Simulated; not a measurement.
**CuHg: reading a single point**

```yaml
crystal:
  lattice:
    - [0.07866, 2.87242, 2.78931]
    - [3.01121, 0.00474, 2.86322]
    - [2.90042, 2.83555, 0.11553]
  atoms:
    - { symbol: Hg, position: [0.00513, 0.01101, 0.00739] }
    - { symbol: Cu, position: [0.27138, 0.23869, 0.26929] }
```

Level: PBE, no spin polarisation; 420 eV; 6×5×6 (shifted by 0, 0.5, 0 steps) mesh; fermi-dirac occupations (width 0.1 eV); the program, fixed geometry.

Forces: The largest is on Hg1 (and as large on other atoms): 1.40 eV/Å, components (0.09, 1.38, -0.19). It makes 132° with the line to a nearest neighbour, Cu2 at 2.35 Å.
Stress: The pressure is 9.2 GPa (compression positive), so with the atoms held at these fractions the cell would first expand; the forces are large, so a full relaxation may end otherwise. The principal stresses 2.1, 9.0, 16.6 GPa differ, so its shape would change too.
Formation energy: 0.70 eV an atom against the elements' usual phases (free molecules for gases, crystals otherwise, with no correction for O₂ or N₂), so at this geometry it isn't bound against them. Relaxing would lower it.
Electronic structure: It is a metal, with about 0.77 states/eV a cell as the mean within 0.25 eV of the Fermi level, mostly Cu s (44 %), Hg s (19 %) and Cu d (14 %).
Contacts: Hg–Cu at 2.35 Å: least valence density 0.53 e/Å³ and ELF 0.22 there. These are pseudo-fields; inside the PAW spheres they differ from the all-electron ones.

Origin: a cell with a point defect, so it need not be a known compound. Caveats: the k mesh is coarse if the cell is a metal.

Time and hardware: the run behind this (2 atoms in its input) needed 32 s of wall time on 2 threads (processor not recorded). The program was a development build.
